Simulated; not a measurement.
Theory: DFT PBE, scalar-relativistic, plane waves, PAW. Settings: cutoff 420 eV, Γ-centred meshes spaced at most about 0.3 Å⁻¹, and about 0.25 Å⁻¹ or finer for metals (2π included), Gaussian smearing. No spin polarisation.

All energies are static (0 K, no zero-point motion).

Task: Order these relaxed structures of Ga2PdS2 by energy, lowest first, with the energy over the lowest of them.
A.

```
Ga Pd S
1.0
    -1.71060    1.71060    8.44628
     1.71060   -1.71060    8.44628
     1.71060    1.71060   -8.44628
Ga Pd S
2 1 2
Direct
  0.59206 0.59206 0.00000
  0.40794 0.40794 0.00000
  0.00000 0.00000 0.00000
  0.14292 0.14292 0.00000
  0.85708 0.85708 0.00000
```

B.

```
Ga Pd S
1.0
     7.26328    0.00000    0.00000
     0.00000    7.26328    0.00000
     0.00000    0.00000    3.63834
Ga Pd S
4 2 4
Direct
  0.12002 0.62002 0.50000
  0.37998 0.12002 0.50000
  0.87998 0.37998 0.50000
  0.62002 0.87998 0.50000
  0.00000 0.00000 0.00000
  0.50000 0.50000 0.00000
  0.25875 0.75875 0.00000
  0.24125 0.25875 0.00000
  0.74125 0.24125 0.00000
  0.75875 0.74125 0.00000
```

Result: A (0 meV/atom), B (94 meV/atom). Forms: A I4/mmm; B P4/mbm. Counting S atoms around Ga and Pd (those within 1.25 times the shortest such distance or 1.15 times the sum of covalent radii, 1.27 where that leaves under three): A has Ga 4, Pd 2; B has Ga 2, Pd 4. Both come from invented guesses. The lowest form computed isn't among them: it has space group P-1 (No. 2), 21.5 Å³/atom and lies 181 meV/atom below the best shown.

No dispersion correction is applied, so the spacing and binding between layers, chains or molecules are poorly described (I4/mmm), and this can change margins and order among such cells. Cells relaxed within their symmetry can be saddle points. Some candidate types were left out of the draw beforehand, so a known form may be missing.
